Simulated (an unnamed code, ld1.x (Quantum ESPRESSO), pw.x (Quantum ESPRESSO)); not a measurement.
## boron (B): does the PAW potential hold in the solid?

| Quantity | Value |
| --- | --- |
| Element | boron |
| Generator | ld1.x (Quantum ESPRESSO) 7.5 |
| Type | PAW |
| Functional | LDA (PW92) |
| Relativity | scalar-relativistic |
| Frozen core | [He] |
| Valence charge | 3 |
| Reference configuration | 2s2 2p1 |
| Partial waves | 2s (bound): rcut 1.10, rcutus 1.20 bohr; 2s channel at 1.75 Ry: rcut 1.10, rcutus 1.20 bohr; 2p (bound): rcut 2.35, rcutus 2.90 bohr; 2p channel at 1.1 Ry: rcut 2.35, rcutus 2.90 bohr; 3d channel at 0.35 Ry: rcut 2.50, rcutus 3.20 bohr; 3d channel at 1.3 Ry: rcut 2.50, rcutus 3.20 bohr |
| Local potential | all-electron potential smoothed inside 1.25 bohr (lloc = -1) |
| Core correction | Bessel-smoothed model core, default radius (core density twice the valence density) |
| Augmentation charge | PSQ, radius 1.25 bohr |

Crystal test: diamond B in pw.x 7.5, no spin, 11³ k-points, Fermi–Dirac smearing 0.01 Ry, cutoffs 40/400 Ry. The lattice is a test structure that the element need not adopt, and mesh and smearing are coarse.

pw.x input:

```
&control
  calculation='scf', prefix='x', pseudo_dir='./', outdir='./tmp', tstress=.true., disk_io='low'
/
&system
  ibrav=0, nat=2, ntyp=1, ecutwfc=40, ecutrho=400, nbnd=10,
  occupations='smearing', smearing='fd', degauss=0.01
/
&electrons
  conv_thr=1e-09, mixing_beta=0.4, electron_maxstep=70
/
ATOMIC_SPECIES
B 1.0 B.UPF
CELL_PARAMETERS angstrom
  0.00000000 2.00183166 2.00183166
  2.00183166 0.00000000 2.00183166
  2.00183166 2.00183166 0.00000000
ATOMIC_POSITIONS crystal
B 0.0000 0.0000 0.0000
B 0.2500 0.2500 0.2500
K_POINTS automatic
11 11 11 0 0 0
```

```bash
pw.x < B.scf.in > B.scf.out
```

Question: How does the run end?

Answer: Failed (cdiaghg: S matrix not positive definite). The atomic test gives a lowest overlap eigenvalue of -13.37 in the p channel. The largest radius (3.20 bohr) exceeds half the bond length (1.64 bohr), so the spheres overlap, which is one possible source of error among others. The ghost test of this file was not conclusive. Its overlap operator is not positive definite. Atomic configuration tests: test run stopped at test 1 of 9 (negative rho). The logarithmic derivative shows an extra or strongly shifted pseudo pole above the reference energy (d near 1.45 Ry). The log shows:

```
Message from routine setup:
     using ibrav=0 with symmetry is DISCOURAGED, use correct ibrav instead
     lattice parameter (alat)  =       5.3498  a.u.
     unit-cell volume          =     108.2703 (a.u.)^3
     number of electrons       =         6.00
     number of Kohn-Sham states=           10
     kinetic-energy cutoff     =      40.0000  Ry
     charge density cutoff     =     400.0000  Ry
     scf convergence threshold =      1.0E-09
     Exchange-correlation= SLA  PW   NOGX NOGC
     number of k points=    56  Fermi-Dirac smearing, width (Ry)=  0.0100
     Error in routine cdiaghg (20):
     S matrix not positive definite
```
